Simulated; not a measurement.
input.yaml

```yaml
crystal:
  lattice:
    - [-1.5833006708, 1.5833006708, 1.5833006708]
    - [1.5833006708, -1.5833006708, 1.5833006708]
    - [1.5833006708, 1.5833006708, -1.5833006708]
  atoms:
    - { symbol: Ir, position: [0.0, 0.0, 0.0] }
hamiltonian:
  xc: blyp
  pseudopotentials:
    kind: paw
    paw:
      Ir: "pseudopotentials/Ir.paw"
basis:
  ecutwfc: 420
  fft_grid_basis: typed
kpoints:
  mp_grid: { grid: [23, 23, 23], shift: [0, 0, 0] }
magnetization:
  spin_polarized: false
scf:
  occupations: { method: fermi_dirac, width: 0.1 }
```

Output

```
Engine: dft, aarch64-unknown-linux-gnu
Pseudopotentials: kind: paw
Pseudopotential: Ir, paw, valence charge 17, recommended cutoff 420 eV (normal) 
Functional definition: BLYP
  parameter beta = 0.0042
  parameter a = 0.04918
  parameter b = 0.132
  parameter c = 0.2533
  parameter d = 0.349
  exchange = b88_x(beta = beta)
  correlation = lyp_c(a = a, b = b, c = c, d = d)
Crystal: 1 atoms, lattice volume = 15.876 Å³
Basis set: ecut = 420 eV, 321 PW (Γ), exchange–correlation on 40×40×40 points (8 copies of the dense FFT grid, shifted against one another)
Bands: 13, of which v1, the nominal top of the filled ones, is band 9 counted from 1 (8 counted from 0)
Symmetry: 48 space group operations
Space group: Im-3m (ITA 229), of the structure as read, at distance tolerance 2.5e-5 Å
k-points: 364 of 12167
Non-local potential: Ir, projectors of the file, l = 0: 3, l = 1: 2, l = 2: 2, l = 3: 1
PAW form: soft (Blöchl's): semilocal exchange-correlation on the pseudo side does not see the compensation charge
PAW frozen core: Ir, regenerated for the run's functional, and the local potential with it (the file was generated under x = pbe(κ = 0.804, μ = 0.2195149727645171), c = pbe(β = 0.06672455060314922))
PAW one-centre angular grid: Ir, 590 points (default); XC on 64 Gauss nodes
Initial density: superposition of atomic densities (neutral atoms: chi_scale 0, normalization atom), corrected by the library's trained network
Initial wavefunctions: pseudopotential atomic-orbital guess
Functional: x = b88, c = lyp
SCF iter   1: F=—  HF=-11960.206088 eV  |F-HF|=—  |Δ(HF+E_count)|=         —  Δρ=1.43e-2  dr2=3.37e-2  ethr=1.77e-3  ⟨swp⟩=5.0  Hψ=24980  notcnv=0
SCF iter   2: F=—  HF=-11960.197124 eV  |F-HF|=—  |Δ(HF+E_count)|=   8.96e-3  Δρ=4.52e-3  dr2=1.24e-3  ethr=1.98e-4  ⟨swp⟩=2.6  Hψ=10276  notcnv=0
SCF iter   3: F=—  HF=-11960.197129 eV  |F-HF|=—  |Δ(HF+E_count)|=   5.01e-6  Δρ=2.02e-3  dr2=2.31e-4  ethr=7.30e-6  ⟨swp⟩=2.7  Hψ=7902  notcnv=0
SCF iter   4: F=—  HF=-11960.197266 eV  |F-HF|=—  |Δ(HF+E_count)|=   1.37e-4  Δρ=4.39e-4  dr2=1.04e-5  ethr=1.36e-6  ⟨swp⟩=2.1  Hψ=6421  notcnv=0
SCF iter   5: F=—  HF=-11960.197281 eV  |F-HF|=—  |Δ(HF+E_count)|=   1.46e-5  Δρ=4.00e-5  dr2=7.38e-8  ethr=6.09e-8  ⟨swp⟩=2.8  Hψ=8268  notcnv=0
SCF iter   6: F=-11960.197281 eV  HF=-11960.197281 eV  |F-HF|=1.86e-10  |Δ(HF+E_count)|=   1.01e-7  Δρ=2.00e-6  dr2=1.91e-10  ethr=4.34e-10  ⟨swp⟩=1.0  Hψ=12828  notcnv=0
SCF 1 converged in 6 iterations: F = -11960.197281 eV  dr2 = 1.91e-10
SCF converged after 6 iterations
Free energy (F): -11960.197281 eV
Harris-Foulkes:  -11960.197281 eV  (|F-HF|=1.86e-10)
Internal energy: -11960.118144 eV  (E = F + TS)
E sigma→0 (E₀):  -11960.157712 eV
Entropy (-TS):   -0.079138 eV (-79.138 meV/atom)
Fermi energy:    22.579964 eV
--- Per-component energies (eV) ---
  E_band       = -122.128009
  E_kinetic    = 622.321741
  E_local      = -1202.527079  (includes V_loc(G=0)·N_el)
  E_nonlocal   = 72.492660
  E_hartree    = 454.855123
  E_xc         = -262.925101
  E_vxc        = -293.132165  (∫ρ·V_xc dr)
  E_paw        = -9253.174075  (= ΣΔE_a)
  E_vpaw       = -230.993608  (= ΣTr[D̂ρ^β])
  E_aug_tail   = 0.000039  (compensation charges beyond the density's cutoff)
  E_ewald      = -2391.311603
  E_core_change = 0.150151  (= ΣΔE_core)
  E_smearing   = -0.079138  (= −TS)
  E_closure    = 0.000000  (closes the sum)
  Σ components = -11960.197281   (vs F -11960.197281, Δ=0.00e0)
```

The run behind this took 2 s of wall time on 2 threads of Arm Neoverse V1. The host was shared with other jobs. The program was a development build.
